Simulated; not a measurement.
## Computed properties of BeZn₃Te₄ (ordering on wurtzite)

All numbers come from a PAW code. Spin-unpolarised throughout. Whether this structure exists isn't addressed.

Structure: BeZn₃Te₄ as one 8-atom ordering (P3m1) on the wurtzite lattice, at its r2SCAN minimum. It is trigonal, P3m1 (No. 156); a = 4.233 Å, c = 13.981 Å in the conventional setting, 27.12 Å³ an atom. Be has 4 Te at 2.46–2.56 Å; Zn has 4 Te at 2.62–2.64 Å; Zn has 4 Te at 2.62–2.65 Å; Te has 1 Be at 2.46 Å and 3 Zn at 2.62 Å; Te has 4 Zn at 2.62–2.64 Å; Te has 3 Be at 2.56 Å and 1 Zn at 2.65 Å.

```
Be Zn Te
1.0
     4.23327    0.00000    0.00000
    -2.11663    3.66612    0.00000
     0.00000    0.00000   13.98137
Be Zn Te
1 3 4
Cartesian
  0.0000 2.4441 0.0079
  0.0000 2.4441 7.0027
  2.1166 1.2220 3.4219
  2.1166 1.2220 10.5923
  0.0000 2.4441 2.4683
  0.0000 2.4441 9.6409
  2.1166 1.2220 6.0575
  2.1166 1.2220 13.2386
```

On this one geometry the levels give:
```
 level   k mesh  gap (eV)    kind  edges  least direct gap (eV)
   PBE  12×12×2      1.55  direct      Γ                   1.55
r2SCAN  12×12×2      2.09  direct      Γ                   2.09
 HSE06    6×6×2      2.53  direct      Γ                   2.53
  PBE0    6×6×2      3.15  direct      Γ                   3.15
```
PBE: smearing of 0.02 eV; the others have fixed occupations.
Wave cutoffs: 420 eV, 500 eV (r2SCAN).

The HSE06 gap is direct at Γ: 2.53 eV.

r2SCAN covers 55 % of the step from PBE to HSE06, while HSE06 needs about 9 times r2SCAN's cost (on a coarser mesh). All these functionals give a gap of the same kind, direct.

Spin-orbit coupling is left out, which matters wherever the heavy atoms make up the band edges.

The meshes of the hybrids are coarse, so their gaps aren't converged to the digits shown.

Wall times with 8 atoms in the input: PBE relaxation, 49 s; PBE band structure, 51 s; r2SCAN single point, 60 s; r2SCAN relaxation, 1.9 min; PBE0 single point, 9.2 min; HSE06 single point, 9.3 min. They ran on 4 threads of Arm Neoverse N1. Launch command: `dft run input.yaml --threads 4 --pin off --max-ram 5529MiB --backend cpu --events-out ev --progress --plain --runs-dir out`. This isn't a like-for-like benchmark. The hosts were shared with other jobs. The program was a development build.
